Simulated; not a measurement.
Method: DFT PBE, scalar-relativistic, plane waves, PAW. All cells share a 420 eV cutoff and Γ-centred k meshes spaced at most about 0.3 Å⁻¹ (about 0.25 or finer for metals, 2π included). No spin polarisation.

These are static total energies at zero pressure.

Question: Which of these relaxed structures of InSbTe3 is the lowest in energy?
A.

```cif
data_structure
_symmetry_space_group_name_H-M 'Pm-3m'
_symmetry_Int_Tables_number 221
_cell_length_a 5.6214
_cell_length_b 5.6214
_cell_length_c 5.6214
_cell_angle_alpha 90.000
_cell_angle_beta 90.000
_cell_angle_gamma 90.000
_cell_volume 177.64
loop_
_atom_site_label
_atom_site_type_symbol
_atom_site_symmetry_multiplicity
_atom_site_Wyckoff_symbol
_atom_site_fract_x
_atom_site_fract_y
_atom_site_fract_z
_atom_site_occupancy
In1 In 1 b 0.50000 0.50000 0.50000 1
Sb1 Sb 1 a 0.00000 0.00000 0.00000 1
Te1 Te 3 c 0.00000 0.50000 0.50000 1
```

B.

```cif
data_structure
_symmetry_space_group_name_H-M 'Immm'
_symmetry_Int_Tables_number 71
_cell_length_a 5.8496
_cell_length_b 6.1283
_cell_length_c 9.7934
_cell_angle_alpha 90.000
_cell_angle_beta 90.000
_cell_angle_gamma 90.000
_cell_volume 351.07
loop_
_atom_site_label
_atom_site_type_symbol
_atom_site_symmetry_multiplicity
_atom_site_Wyckoff_symbol
_atom_site_fract_x
_atom_site_fract_y
_atom_site_fract_z
_atom_site_occupancy
In1 In 2 a 0.00000 0.00000 0.00000 1
Sb1 Sb 2 c 0.50000 0.50000 0.00000 1
Te1 Te 4 j 0.50000 0.00000 0.64780 1
Te2 Te 2 b 0.50000 0.00000 0.00000 1
```

C.

```cif
data_structure
_symmetry_space_group_name_H-M 'P6/mmm'
_symmetry_Int_Tables_number 191
_cell_length_a 6.4369
_cell_length_b 6.4369
_cell_length_c 5.6437
_cell_angle_alpha 90.000
_cell_angle_beta 90.000
_cell_angle_gamma 120.000
_cell_volume 202.51
loop_
_atom_site_label
_atom_site_type_symbol
_atom_site_symmetry_multiplicity
_atom_site_Wyckoff_symbol
_atom_site_fract_x
_atom_site_fract_y
_atom_site_fract_z
_atom_site_occupancy
In1 In 1 b 0.00000 0.00000 0.50000 1
Sb1 Sb 1 a 0.00000 0.00000 0.00000 1
Te1 Te 3 g 0.50000 0.00000 0.50000 1
```

D.

```cif
data_structure
_symmetry_space_group_name_H-M 'P3m1'
_symmetry_Int_Tables_number 156
_cell_length_a 4.3254
_cell_length_b 4.3254
_cell_length_c 10.5334
_cell_angle_alpha 90.000
_cell_angle_beta 90.000
_cell_angle_gamma 120.000
_cell_volume 170.67
loop_
_atom_site_label
_atom_site_type_symbol
_atom_site_symmetry_multiplicity
_atom_site_Wyckoff_symbol
_atom_site_fract_x
_atom_site_fract_y
_atom_site_fract_z
_atom_site_occupancy
In1 In 1 a 0.00000 0.00000 0.19114 1
Sb1 Sb 1 c 0.66667 0.33333 0.81541 1
Te1 Te 1 b 0.33333 0.66667 0.00475 1
Te2 Te 1 c 0.66667 0.33333 0.33360 1
Te3 Te 1 a 0.00000 0.00000 0.65511 1
```

E.

```cif
data_structure
_symmetry_space_group_name_H-M 'Pm-3m'
_symmetry_Int_Tables_number 221
_cell_length_a 5.8147
_cell_length_b 5.8147
_cell_length_c 5.8147
_cell_angle_alpha 90.000
_cell_angle_beta 90.000
_cell_angle_gamma 90.000
_cell_volume 196.59
loop_
_atom_site_label
_atom_site_type_symbol
_atom_site_symmetry_multiplicity
_atom_site_Wyckoff_symbol
_atom_site_fract_x
_atom_site_fract_y
_atom_site_fract_z
_atom_site_occupancy
In1 In 1 b 0.50000 0.50000 0.50000 1
Sb1 Sb 1 a 0.00000 0.00000 0.00000 1
Te1 Te 3 d 0.50000 0.00000 0.00000 1
```

Answer: D. The next of these, B, lies 213 meV/atom higher. Forms: D P3m1; B Immm; E cubic perovskite type, Pm-3m; C P6/mmm; A cubic perovskite type, Pm-3m. B holds Te–Te pairs (shortest 2.89 Å) (bonds between like non-metal atoms; other contacts aren't counted). All come from invented guesses.

No dispersion correction is applied, so the spacing and binding between layers, chains or molecules are poorly described (P3m1), and this can change margins and order among such cells. These runs have no spin–orbit coupling, which can matter for Sb and Te. Cells relaxed within their symmetry can be saddle points. Some types were kept out of the candidates beforehand, so the set may lack a known form.
